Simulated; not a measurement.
Relaxation of CrB-type GdNi, step by step

The computed numbers are results of PBE, scalar-relativistic (collinear spin) in a plane-wave PAW code at 420 eV, Γ-centred 6×6×6 mesh, 0.05 eV Gaussian smearing; PAW files: the program's generated set soft_2.

The start was a prototype's sites filled with these elements; the Crystallography Open Database holds the compound in this structure.

```yaml
crystal:
  lattice:
    - [1.9996976356, -5.284272511, 0.0]
    - [1.9996976356, 5.284272511, 0.0]
    - [0.0, 0.0, 3.9408452632]
  atoms:
    - { symbol: Gd, position: [0.85475, 0.14525, 0.25], spin: 7.0 }
    - { symbol: Gd, position: [0.14525, 0.85475, 0.75], spin: 7.0 }
    - { symbol: Ni, position: [0.564, 0.436, 0.25], spin: 0.8 }
    - { symbol: Ni, position: [0.436, 0.564, 0.75], spin: 0.8 }
basis:
  ecutwfc: 420
  ecutrho_ratio: 4
kpoints:
  mp_grid: { grid: [6, 6, 6] }
hamiltonian:
  xc: pbe
scf:
  occupations: { method: gaussian, width: 0.05 }
output:
  forces: true
  stress: true
  eigenvalues: true
  populations: true
magnetization:
  spin_polarized: true
relax:
  f_tol: 0.03
  max_steps: 60
  cell: { stress_tol: 0.3 }
```

Launched as:
```sh
dft run input.yaml --threads 4 --pin off --max-ram 7168MiB --backend cpu --events-out ev --progress --plain --runs-dir out
```

Positions (Å) and forces (eV/Å) at the first step:

```xyz
4
Lattice="2.000 -5.284 0.000 2.000 5.284 0.000 0.000 0.000 3.941" Properties=species:S:1:pos:R:3:forces:R:3 pbc="T T T"
Gd    2.000   -3.749    0.985    0.000   -0.416    0.000
Gd    2.000    3.749    2.956    0.000    0.416    0.000
Ni    2.000   -0.676    0.985    0.000   -0.388    0.000
Ni    2.000    0.676    2.956    0.000    0.388    0.000
```

Problem. Where does the relaxation end?

Solution. After 6 further evaluations the energy is 20.2 meV/atom lower and the largest force component 0.013 eV/Å; space group Cmcm.
```xyz
4
Lattice="1.921 -5.232 0.000 1.921 5.232 0.000 0.000 0.000 4.123" Properties=species:S:1:pos:R:3 pbc="T T T"
Gd    1.921   -3.778    1.031
Gd    1.921    3.778    3.092
Ni    1.921   -0.748    1.031
Ni    1.921    0.748    3.092
```

The course:

```tsv
step	E − E(end) (meV/atom)	largest force component (eV/Å)	P (GPa)	a (Å)	b (Å)	c (Å)	accepted
1	20.23	0.416	0.22	5.650	5.650	3.941	yes
2	28.05	0.829	1.26	5.597	5.597	3.975	no
3	5.54	0.186	-0.17	5.633	5.633	4.007	yes
4	1.14	0.079	0.67	5.599	5.599	4.060	yes
5	0.81	0.077	-0.66	5.569	5.569	4.156	yes
6	0.06	0.014	0.01	5.574	5.574	4.123	yes
7	0.00	0.013	0.02	5.574	5.574	4.123	yes
```

Late in the path the plane-wave basis is renewed for the changed cell, which shifts energy and pressure at the same geometry (Pulay error), so rows before the renewal hold an offset.

Step 2 in full:

```xyz
4
Lattice="2.007 -5.225 0.000 2.007 5.225 0.000 0.000 0.000 3.975" Properties=species:S:1:pos:R:3:forces:R:3 pbc="T T T"
Gd    2.007   -3.842    0.994    0.000    0.829    0.000
Gd    2.007    3.842    2.981    0.000   -0.829    0.000
Ni    2.007   -0.698    0.994    0.000   -0.277    0.000
Ni    2.007    0.698    2.981    0.000    0.277    0.000
```

It ran for 79 s on 4 threads of Arm Neoverse V2, with other jobs on the host, peak memory 0.68 GiB.

Without a U the 4f levels of Gd lie too near the Fermi level, so their share of the states there, and what hangs on it, is overstated. These numbers lack spin–orbit coupling. No antiparallel order was tried. The k-mesh is coarse, so small energy differences aren't converged.
